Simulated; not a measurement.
All numbers below come from DFT PBE, scalar-relativistic, plane waves, PAW. Settings: cutoff 420 eV, Γ-centred meshes spaced at most about 0.3 Å⁻¹, and about 0.25 Å⁻¹ or finer for metals (2π included), Gaussian smearing. No spin polarisation.

These are static total energies at zero pressure.

Two relaxed structures of Tl₂SbBr₂Cl:

A.

```yaml
crystal:
  lattice:
    - [2.05180, 1.18461, 14.37111]
    - [-2.05180, 1.18461, 14.37111]
    - [0.00000, -2.36922, 14.37111]
  atoms:
    - { symbol: Tl, position: [0.28380, 0.28380, 0.28380] }
    - { symbol: Tl, position: [0.71620, 0.71620, 0.71620] }
    - { symbol: Sb, position: [0.50000, 0.50000, 0.50000] }
    - { symbol: Br, position: [0.43531, 0.43531, 0.43531] }
    - { symbol: Br, position: [0.56469, 0.56469, 0.56469] }
    - { symbol: Cl, position: [0.00000, 0.00000, 0.00000] }
```

B.

```yaml
crystal:
  lattice:
    - [5.64923, 0.00000, 0.00000]
    - [0.00000, 5.64923, 0.00000]
    - [0.00000, 0.00000, 7.52874]
  atoms:
    - { symbol: Tl, position: [0.00000, 0.50000, 0.92302] }
    - { symbol: Tl, position: [0.50000, 0.00000, 0.92302] }
    - { symbol: Sb, position: [0.50000, 0.50000, 0.26078] }
    - { symbol: Br, position: [0.00000, 0.50000, 0.35107] }
    - { symbol: Br, position: [0.50000, 0.00000, 0.35107] }
    - { symbol: Cl, position: [0.00000, 0.00000, 0.77665] }
```

Question: Which form is favoured at zero pressure, and by what margin per atom?

Answer: A is lower, by 60 meV/atom. A has space group R-3m (No. 166), 34.9 Å³/atom and no gap on its mesh; B has space group P4mm (No. 99), 40.0 Å³/atom and a gap of 0.18 eV. Counting Br or Cl atoms around Sb and Tl (for each partner element, those within 1.25 times its shortest distance or 1.15 times the sum of covalent radii, where it is the nearest in units of that sum or under 1.3; the shortest distance is added where it is long for a bond), A has Tl 6 from 3.2 Å, Sb 2 and B has Tl 3 from 3.0 Å, Sb 4. In A, Tl has 3 Cl at 3.19 Å and 3 Br at 3.27 Å; Sb has 2 Br at 2.79 Å; Br is surrounded by 1 Sb at 2.79 Å and 3 Tl at 3.27 Å; around Cl lie 6 Tl at 3.19 Å. In B, Tl has 2 Cl at 3.03 Å, 1 Br at 3.22 Å and 2 Sb at 3.80 Å; around Sb lie 4 Br at 2.91 Å and 4 Tl at 3.80 Å; Br is surrounded by 2 Sb at 2.91 Å and 1 Tl at 3.22 Å; around Cl lie 4 Tl at 3.03 Å. Both come from invented guesses.

No dispersion correction is applied, so the spacing and binding between layers, chains or molecules are poorly described (P4mm), and this can change margins and order among such cells. Spin–orbit coupling, which can matter for Sb and Tl, is left out. Kohn–Sham gaps at this level usually fall short of measured ones. The missing spin–orbit coupling can work the other way here. The zero gap of R-3m may come from the functional, which often closes small gaps. Cells relaxed within their symmetry can be saddle points.
